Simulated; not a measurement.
## V, dhcp: geometry optimisation

Level of theory: DFT, PBEsol, plane waves (420 eV) with PAW, scalar-relativistic. The PAW files were generated under PBE, with cores re-solved for the functional.

k-point mesh 13×13×4, Fermi-Dirac smearing 0.1 eV, no spin polarisation. Cell and atoms relax.

Starting structure:

```yaml
crystal:
  lattice:
    - [2.6940739632, 0.0, 0.0]
    - [-1.3470369816, 2.3331364918, 0.0]
    - [0.0, 0.0, 8.7988455638]
  atoms:
    - { symbol: V, position: [0.0, 0.0, 0.0] }
    - { symbol: V, position: [0.0, 0.0, 0.5] }
    - { symbol: V, position: [0.3333333333, 0.6666666667, 0.25] }
    - { symbol: V, position: [0.6666666667, 0.3333333333, 0.75] }
hamiltonian:
  xc: pbesol
  pseudopotentials:
    kind: paw
    paw:
      V: "pseudopotentials/V.paw"
basis:
  ecutwfc: 420
  fft_grid_basis: typed
kpoints:
  mp_grid: { grid: [13, 13, 4], shift: [0, 0, 0] }
magnetization:
  spin_polarized: false
scf:
  occupations: { method: fermi_dirac, width: 0.1 }
relax:
  max_steps: 60
  f_tol: 0.01
  cell: {}
```

Question: What cell does the relaxation end in?

Answer: P6_3/mmc with a = 2.589 Å, c = 9.199 Å (c/a = 3.554); 13.35 Å³ per atom against 13.83 at the start (-3.5 %).

Question: How much energy does the relaxation gain?

Answer: 21.8 meV per atom.

The PBEsol relaxation behind this (4 atoms in its input) took 32 s on 2 threads (processor not recorded). The program was a development build.
